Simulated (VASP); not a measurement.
Runs of VASP 6.6.1 on YN. All rows change the cell; the cell of one of them follows. Symmetry: I-4m2, No. 119, tetragonal system. The conventional cell has a = 3.616 Å, b = 3.616 Å, c = 5.267 Å, α = 90.00°, β = 90.00°, γ = 90.00°. Y (site symmetry -4m2) has 4 N at 2.24 Å as nearest neighbours. N (site symmetry -4m2) is surrounded by 4 Y at 2.24 Å. The cell was built by a generator and needn't be a form met in nature.

```tsv
level	cell	k mesh	smearing	exchange at q = 0	grid for exact exchange (PRECFOCK)	screening parameter	gap on the mesh (eV)	pressure (GPa)
r2SCAN	biaxial_xy strain -2.9%	8 × 8 × 8	gaussian 0.01 eV	-	-	-	2.56	7.8
r2SCAN	uniaxial_x strain +4.0%	8 × 8 × 8	gaussian 0.01 eV	-	-	-	2.38	(b)
HSE06	biaxial_xy strain -2.9%	6 × 6 × 6	gaussian 0.01 eV	truncated	Normal	0.2079 1/A	(a)	6.4
PBE	epitaxial_xy strain -5.1%	8 × 8 × 8	fermi-dirac 0.02 eV	-	-	-	(c)	4.8
```

Alike in all rows: task single point; potentials or basis VASP PAW PBE potentials, release 64 (Y_sv, N); no spin polarisation; cutoff (eV) 520.

Task: Fill in the values left out.

Result: (a) 3.17; (b) -4.5; (c) 1.84.

Caveats: the PAW data sets were made with another functional, which shifts forces and pressure a little (some runs).

A k mesh can miss the band edges, and the runs leave out spin-orbit coupling on Y.

Wall time of the runs with 2 atoms in the input: PBE single point, 27 s; r2SCAN single point (2 runs), 91 s to 1.8 min each; HSE06 single point, 78 min. They ran on one MPI rank of Intel Xeon Platinum 8488C (Sapphire Rapids). Launch command: `mpirun -np 1 vasp_std > vasp.out`. The times give a sense of scale, and aren't a controlled comparison. The hosts were shared, so the times are rough.
